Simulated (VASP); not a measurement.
Crystal: NbSiN3.

```
CELL_PARAMETERS angstrom
5.79368 -0.02743 -0.00116
-0.02462 5.28802 -0.02799
-2.75939 -0.01510 5.18575
ATOMIC_POSITIONS crystal
Nb 0.51607 0.81368 0.21268
Nb 0.49858 0.27681 0.82101
Si 0.14062 0.79749 0.51595
Si 0.85718 0.27329 0.44787
N 0.25040 0.73076 0.27879
N 0.41518 0.69031 0.82390
N 0.87430 0.62112 0.42220
N 0.70237 0.20397 0.65026
N 0.14037 0.09358 0.54438
N 0.63654 0.14735 0.19593
```

The cell was built by a generator and needn't be a form met in nature.

| Quantity | Value |
| --- | --- |
| Program | VASP 6.6.1 |
| Task | relaxation of cell and atoms |
| Functional | PBE |
| Potentials or basis | VASP PAW PBE potentials, release 64 (Nb_sv, Si, N) |
| Cutoff | 520 eV |
| k mesh | 4 × 4 × 4 |
| Occupations | gaussian, width 0.05 eV |
| Spin | no spin polarisation |

At the start: pressure -3.7 GPa; volume 15.89 Å³/atom.

Task: Where does the relaxation end?

Result: Over 37 steps the energy falls by 319.1 meV/atom and the volume is 15.36 Å³/atom (-3.3 %); space group P2_1 (No. 4, to 0.05 Å).

Step by step:
```
step  energy change (eV)  largest force (eV/Å)  pressure (GPa)  volume (Å³)
   1              0.0000                7.4736           -3.69       158.85
   2              2.1962               14.4779           18.26       150.22
   3             -2.1617                3.2210           -3.48       155.51
   4             -2.4855                3.7814            4.40       147.65
   5             -2.7508                2.3260            0.12       150.73
   6             -2.8964                2.1284            3.71       148.61
   7             -2.9667                1.0655            2.08       149.39
   8             -3.0727                0.6766           -0.75       151.95
   9             -3.0738                0.6254           -0.50       151.71
  10             -3.1185                0.5134           -0.43       151.82
  11             -3.1187                0.5821           -0.43       151.83
  12             -3.1388                0.5089            0.72       151.22
  13             -3.1393                0.3849            0.56       151.30
  14             -3.1511                0.4401            0.04       151.83
  15             -3.1511                0.3978            0.04       151.81
  16             -3.1627                0.2747            0.01       152.23
  17             -3.1638                0.3098            0.00       152.39
  18             -3.1723                0.1867           -0.09       152.69
  19             -3.1728                0.2206           -0.10       152.77
  20             -3.1784                0.1420            0.02       152.78
  21             -3.1797                0.1888            0.08       152.79
  22             -3.1840                0.1801            0.10       152.93
  23             -3.1843                0.2308            0.10       152.96
  24             -3.1868                0.1155           -0.09       153.18
  25             -3.1868                0.1282           -0.12       153.20
  26             -3.1885                0.0868            0.04       153.20
  27             -3.1886                0.1090            0.08       153.20
  28             -3.1894                0.1054            0.03       153.29
  29             -3.1894                0.0960            0.02       153.29
  30             -3.1900                0.0538            0.00       153.37
  31             -3.1902                0.0630           -0.02       153.44
  32             -3.1906                0.0500            0.03       153.47
  33             -3.1906                0.0527            0.04       153.47
  34             -3.1908                0.0760           -0.06       153.55
  35             -3.1908                0.0326           -0.02       153.52
  36             -3.1908                0.0437           -0.01       153.53
  37             -3.1910                0.0263           -0.04       153.56
```

Final structure:
```xyz
10
Lattice="5.7454 -0.0043 -0.0023 -0.0005 5.1560 -0.0006 -2.7357 0.0028 5.1850" Properties=species:S:1:pos:R:3 pbc="T T T"
Nb    2.5002    4.0443    0.9160
Nb    0.5932    1.4695    4.1757
Si   -0.4599    4.0453    2.6539
Si    3.5532    1.4637    2.4378
N     0.8270    3.8055    1.5669
N     0.0139    3.3626    4.2144
N     3.8574    3.1671    2.1141
N     2.2655    1.2271    3.5252
N    -0.7640    0.5928    2.9786
N     3.0796    0.7808    0.8769
```

Time and hardware: the PBE cell relaxation behind this (10 atoms in its input) took 26 min (wall time) on 2 MPI ranks of Intel Xeon Platinum 8488C (Sapphire Rapids). The command was `mpirun -np 2 vasp_std > vasp.out`. The host was shared with other jobs, which can slow a run.
